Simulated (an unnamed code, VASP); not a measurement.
# Cross-check of WS2 (WS2, cleavage plane) between VASP and the unnamed code, part 2 of 2

One calculation is typed for both programs; each brings its own data sets. How far apart do they land? The cell is taken from a series of runs on this material, whose earlier steps may have relaxed, scaled, displaced or heated it; both programs get it as it stands.

VASP 6.6.1 and the unnamed code.

So far: The structure; VASP: single point, PBE, spin-orbit coupling.

## Step 3: unnamed code: single point, PBE, spin-orbit coupling

Level of this step: the unnamed code beside VASP: Kohn-Sham DFT, plane waves, PBE, spin-orbit coupling (unnamed code).

The unnamed code runs on its fully relativistic PAW (standard-fr) files.

The same cell, functional, mesh and smearing now go to the unnamed code, which takes its cutoff from its data sets.

The input, input.yaml:

```yaml
crystal:
  lattice:
    - [3.1532, 0.0, 0.0]
    - [-1.5766, 2.7307513032, 0.0]
    - [0.0, 0.0, 37.626865]
  atoms:
    - { symbol: S, position: [0.0, 0.0, 0.2142950053] }
    - { symbol: W, position: [0.6666666667, 0.3333333333, 0.2562094189] }
    - { symbol: S, position: [0.0, 0.0, 0.2980883397] }
    - { symbol: S, position: [0.6666666667, 0.3333333333, 0.376151912] }
    - { symbol: W, position: [0.0, 0.0, 0.4180205704] }
    - { symbol: S, position: [0.6666666667, 0.3333333333, 0.4598805933] }
    - { symbol: S, position: [0.0, 0.0, 0.5401194067] }
    - { symbol: W, position: [0.6666666667, 0.3333333333, 0.5818763402] }
    - { symbol: S, position: [0.0, 0.0, 0.6237524556] }
    - { symbol: S, position: [0.6666666667, 0.3333333333, 0.7017805129] }
    - { symbol: W, position: [0.0, 0.0, 0.7436601047] }
    - { symbol: S, position: [0.6666666667, 0.3333333333, 0.7855751088] }
hamiltonian:
  xc: pbe
  pseudopotentials: { kind: paw_fr }
kpoints:
  mp_grid: { grid: [12, 12, 1] }
scf:
  occupations: { method: fermi_dirac, width: 0.01 }
  convergence: { dr2_threshold: 1.0e-09 }
output:
  eigenvalues: true
  write_potential: true
  write_density: true
  volumetric_format: npy
magnetization:
  noncollinear: true
  spin_orbit: true
efield:
  axis: 3
  dipole_correction: true
checkpoint:
  write: pbe_soc.run
  compress: false
  write_wavefunctions: false
```

Run with:

```bash
$ dft run input.yaml --threads 2 --pin off --max-ram 4096MiB --backend cpu --events-out ev --progress --plain --runs-dir out
```

Numbers of over 12 decimals in the logs are rounded to 6 here.

The program printed:

```text
Engine: dft, x86_64-unknown-linux-gnu
Pseudopotentials: kind: paw_fr
Pseudopotential: S, paw_fr, valence charge 6, recommended cutoff 420 eV (normal), S.paw#standard-fr
Pseudopotential: W, paw_fr, valence charge 14, recommended cutoff 420 eV (normal), W.paw#standard-fr
Functional definition: PBE
  parameter kappa = 0.804
  parameter beta = 0.066725
  exchange = pbe_x(kappa = kappa, mu = beta*pi^2/3)
  correlation = pbe_c(beta = beta)
non-collinear run that drives no moment, with spin-orbit: no starting moment large enough to seed its density (crystal.atoms[].spin), no starting occupations that ask for one, no magnetisation constraint and no magnetic field, so the semilocal B_xc is pinned to zero
Crystal: 12 atoms, lattice volume = 323.990 Å³
Basis set: ecut = 420 eV, 6269 PW (Γ)
Bands: 128, of which v1, the nominal top of the filled ones, is band 104 counted from 1 (103 counted from 0)
Symmetry: 6 space group operations + 6 with time reversal
Space group: P3m1 (ITA 156), of the structure as read, at distance tolerance 6.9e-5 Å
k-points: 19 of 144 (time reversal used)
Projection manifold: j_resolved (fully-relativistic pseudo-atomic orbitals)
Non-local potential: S, projectors of the file, l = 0: 2, l = 1: 4, l = 2: 4
Non-local potential: W, projectors of the file, l = 0: 3, l = 1: 4, l = 2: 4, l = 3: 2
PAW form: soft (Blöchl's): semilocal exchange-correlation on the pseudo side does not see the compensation charge
PAW one-centre angular grid: S, 110 points (default); XC on 64 Gauss nodes
PAW one-centre angular grid: W, 590 points (default); XC on 64 Gauss nodes
Initial density: superposition of atomic densities (neutral atoms: chi_scale 0, normalization atom)
Initial wavefunctions: pseudopotential atomic-orbital guess
Functional: x = pbe(κ = 0.804, μ = 0.219515), c = pbe(β = 0.066725)
SCF iter   1: F=—  HF=-48865.461877 eV  |F-HF|=—  |Δ(HF+E_count)|=         —  Δρ=3.78e-2  dr2=5.04e0  dr2_m=0.00e0 (ungated)  ethr=3.10e-3  |M|=0.00e0 ∫|m|=0.00e0 μB  |m|>n=0.0e0 m-floor=0.0e0 τ_xc=0.0e0  β_m=0.30  p=-0.000 e·Å  D=-7.51e-9 V/Å  ΔV_dip=0.00 eV  dr2_dipole=3.06e-7  V_vac-E_F(+/−)=5.64/5.64 eV  ⟨swp⟩=8.2  Hψ=13750  notcnv=0
efield: sawtooth ramp at fractional position 0.9499 (placed from the atoms, in the widest stretch of the axis that holds none; the zero of the levels goes with the place), width 0.1000; the density the first Hamiltonian is built on has a dipole p = -0.000 e·Å; the dipole correction subtracts the counter field D = -7.51e-9 V/Å, which shifts the + side's vacuum level by +0.00 eV against the − side's; the planar-averaged density in the ramp window peaks in size at 2.7e-6 e/Å³
preconditioner: auto → Resta (q_TF=auto, 2.258 Å⁻¹)  ε∞=5.0  [insulator: Δε(μ)=1.023 eV  Ē_g=8.770 eV  σ=0.010 eV  W_gap=1.00  n_scr=26 (ndim 8)  ℏωp=17.5 eV  f_vac=0.343  D(μ)=0.00/eV (n_scr^D=0)  ε∞_Penn≈5.0  vacuum switching on, ρ_ref=5.6e-3 e/Å³]
spin=Noncollinear: Resta preconditioning applied to the charge; magnetization (m_x, m_y, m_z) channels mix plain (no charge-response kernel on spin).
SCF iter   2: F=—  HF=-48864.513480 eV  |F-HF|=—  |Δ(HF+E_count)|=   9.48e-1  Δρ=2.44e-2  dr2=2.20e0  dr2_m=0.00e0 (ungated)  ethr=3.10e-3  |M|=0.00e0 ∫|m|=0.00e0 μB  |m|>n=0.0e0 m-floor=0.0e0 τ_xc=0.0e0  β_m=0.52  p=0.000 e·Å  D=3.41e-5 V/Å  ΔV_dip=-0.00 eV  dr2_dipole=2.42e-7  V_vac-E_F(+/−)=5.55/5.55 eV  ⟨swp⟩=2.9  Hψ=3977  notcnv=0  defer=294
SCF iter   3: F=—  HF=-48863.962237 eV  |F-HF|=—  |Δ(HF+E_count)|=   5.51e-1  Δρ=8.16e-3  dr2=1.89e-1  dr2_m=0.00e0 (ungated)  ethr=2.12e-3  |M|=0.00e0 ∫|m|=0.00e0 μB  |m|>n=0.0e0 m-floor=0.0e0 τ_xc=0.0e0  β_m=0.56  p=0.000 e·Å  D=1.18e-4 V/Å  ΔV_dip=-0.00 eV  dr2_dipole=3.15e-7  V_vac-E_F(+/−)=5.01/5.01 eV  ⟨swp⟩=2.0  Hψ=3382  notcnv=0  defer=294
SCF iter   4: F=—  HF=-48863.935309 eV  |F-HF|=—  |Δ(HF+E_count)|=   2.69e-2  Δρ=2.33e-3  dr2=1.93e-2  dr2_m=0.00e0 (ungated)  ethr=1.82e-4  |M|=0.00e0 ∫|m|=0.00e0 μB  |m|>n=0.0e0 m-floor=0.0e0 τ_xc=0.0e0  β_m=0.78  p=0.000 e·Å  D=4.67e-5 V/Å  ΔV_dip=-0.00 eV  dr2_dipole=2.86e-7  V_vac-E_F(+/−)=4.83/4.83 eV  ⟨swp⟩=2.8  Hψ=3820  notcnv=0  defer=298
SCF iter   5: F=—  HF=-48863.938670 eV  |F-HF|=—  |Δ(HF+E_count)|=   3.36e-3  Δρ=5.80e-4  dr2=3.64e-3  dr2_m=0.00e0 (ungated)  ethr=1.86e-5  |M|=0.00e0 ∫|m|=0.00e0 μB  |m|>n=0.0e0 m-floor=0.0e0 τ_xc=0.0e0  β_m=0.86  p=0.000 e·Å  D=2.12e-4 V/Å  ΔV_dip=-0.01 eV  dr2_dipole=3.46e-6  V_vac-E_F(+/−)=4.63/4.64 eV  ⟨swp⟩=2.8  Hψ=3728  notcnv=0  defer=298
SCF iter   6: F=—  HF=-48863.939095 eV  |F-HF|=—  |Δ(HF+E_count)|=   4.26e-4  Δρ=3.21e-4  dr2=2.05e-3  dr2_m=0.00e0 (ungated)  ethr=3.50e-6  |M|=0.00e0 ∫|m|=0.00e0 μB  |m|>n=0.0e0 m-floor=0.0e0 τ_xc=0.0e0  β_m=0.86  p=-0.000 e·Å  D=-3.74e-5 V/Å  ΔV_dip=0.00 eV  dr2_dipole=2.58e-6  V_vac-E_F(+/−)=4.66/4.66 eV  ⟨swp⟩=3.2  Hψ=3716  notcnv=0  defer=298
[...]
SCF converged after 13 iterations
Magnetization: |M| = 0.0000 μB,  M = (+0.0000, +0.0000, +0.0000) μB
Absolute magnetization: 0.0000 μB (∫|m|)
  site 0: m = (+0.0000, +0.0000, +0.0000) μB, |m| = 0.0000 μB  (R = 0.99 Å)
  site 1: m = (+0.0000, +0.0000, +0.0000) μB, |m| = 0.0000 μB  (R = 0.99 Å)
  site 2: m = (+0.0000, +0.0000, +0.0000) μB, |m| = 0.0000 μB  (R = 0.99 Å)
  site 3: m = (+0.0000, +0.0000, +0.0000) μB, |m| = 0.0000 μB  (R = 0.99 Å)
  site 4: m = (+0.0000, +0.0000, +0.0000) μB, |m| = 0.0000 μB  (R = 0.99 Å)
  site 5: m = (+0.0000, +0.0000, +0.0000) μB, |m| = 0.0000 μB  (R = 0.99 Å)
  site 6: m = (+0.0000, +0.0000, +0.0000) μB, |m| = 0.0000 μB  (R = 0.99 Å)
  site 7: m = (+0.0000, +0.0000, +0.0000) μB, |m| = 0.0000 μB  (R = 0.99 Å)
  site 8: m = (+0.0000, +0.0000, +0.0000) μB, |m| = 0.0000 μB  (R = 0.99 Å)
  site 9: m = (+0.0000, +0.0000, +0.0000) μB, |m| = 0.0000 μB  (R = 0.99 Å)
  site 10: m = (+0.0000, +0.0000, +0.0000) μB, |m| = 0.0000 μB  (R = 0.99 Å)
  site 11: m = (+0.0000, +0.0000, +0.0000) μB, |m| = 0.0000 μB  (R = 0.99 Å)
Free energy (F): -48863.939175 eV
Harris-Foulkes:  -48863.939175 eV  (|F-HF|=2.04e-10)
Internal energy: -48863.939175 eV  (E = F + TS)
E sigma→0 (E₀):  -48863.939175 eV
Fermi energy:    6.441116 eV
Dipole field:    D = 0.000083 V/Å  (p = 0.000149 e·Å, saw-weighted, corrected)
Work function:   Φ+ = 4.5855 eV   Φ− = 4.5886 eV
Levels:          The Fermi level and band energies are counted from a zero that moves with the ramp; work functions are not
--- Per-component energies (eV) ---
  E_band       = -1355.392685
  E_kinetic    = 2668.556080
  E_local      = -99690.708787  (includes V_loc(G=0)·N_el)
  E_nonlocal   = 210.038181
  E_hartree    = 48826.926759
  E_xc         = -1849.097169
  E_vxc        = -1662.002044  (∫ρ·V_xc dr)
  E_paw        = -39135.239025  (= ΣΔE_a)
  E_vpaw       = -535.129152  (= ΣTr[D̂ρ^β])
  E_aug_tail   = -0.000256  (compensation charges beyond the density's cutoff)
  E_efield     = 0.000000  (sawtooth field / dipole correction)
  E_vefield    = -0.000004  (∫n·V_field dr)
  E_ewald      = 40105.585043
  E_smearing   = -0.000000  (= −TS)
  E_closure    = -0.000000  (closes the sum)
  Σ components = -48863.939175   (vs F -48863.939175, Δ=0.00e0)
--- Band table (eV; the first three rows and the last of 19) ---
  k-point 0: bands = [... 100 lower, 5.7433, 5.7433, 5.9332, 5.9332, 8.1683, 8.1683, 8.1896, 8.1896, ... 20 higher]
  k-point 1: bands = [... 100 lower, 5.5837, 5.5839, 5.7195, 5.7199, 8.0301, 8.0334, 8.0442, 8.0452, ... 20 higher]
  k-point 2: bands = [... 100 lower, 5.0855, 5.0857, 5.1262, 5.1266, 7.5238, 7.5256, 7.6328, 7.6337, ... 20 higher]
  k-point 18: bands = [... 100 lower, 5.5380, 5.5403, 5.5639, 5.5649, 7.2210, 7.2292, 7.2411, 7.2438, ... 20 higher]
```

It took 5 min on 2 threads of Intel Xeon at 2.70GHz, shared host; peak memory 2.8 GiB.

In the SCF lines HF is the Harris–Foulkes energy and dr2 the Hartree energy of the density residual, in eV; the loop may stop once dr2 is under the threshold and the program's other checks hold. Hψ counts applications of the Hamiltonian.

## Step 4: Comparison

Known differences besides the potentials themselves: spin-orbit coupling enters by fully relativistic files in the unnamed code and inside the spheres in VASP; the data sets hold 104 valence electrons in the unnamed code (on its fully relativistic PAW (standard-fr) files) and 72 in VASP; the cutoff is 420 eV in the unnamed code and 520 eV in VASP. Total energies have different zeros and are not compared.

The two programs side by side:

| quantity | unnamed code | VASP | difference |
| --- | --- | --- | --- |
| gap on the k mesh (eV) | 1.033 | 1.055 | -0.022 |

A gap on the mesh is an upper bound, since the band edges may lie between its points. Where the cell holds vacuum, a pressure given here is an average over it and none of the material.

## Step 5: Outcome

| Property | Result |
| --- | --- |
| difference in gap on the k mesh (single point, PBE, spin-orbit coupling) | -0.022 eV |

What this shows: The difference in gap on the k mesh is -0.022 eV (single point, PBE, spin-orbit coupling), within the 0.08 eV picked in this series as the mark of a large difference. The data sets hold unlike numbers of valence electrons (104 in the unnamed code and 72 in VASP), so part of the differences may come from the potentials. VASP runs on this material, other cells and data sets included, that failed, so that no pair exists: single point, r2SCAN (timeout). How closely two codes agree says nothing of how well the functional describes the real material.

[Lines on the potential files, build, host, timing and source positions are cut from VASP's logs without a mark.]

[Logs are printed without paths, hosts, clocks, repeated set-up lines and the standing remarks that a program may print on its own settings, such as how far it seeks lower states.]

[Hosts, paths, dates, database ids (printed as entryN), source tags and the programs' standing remarks are cut or masked in the printed files.]

[VASP runs that did not converge can be left out without a line of their own.]
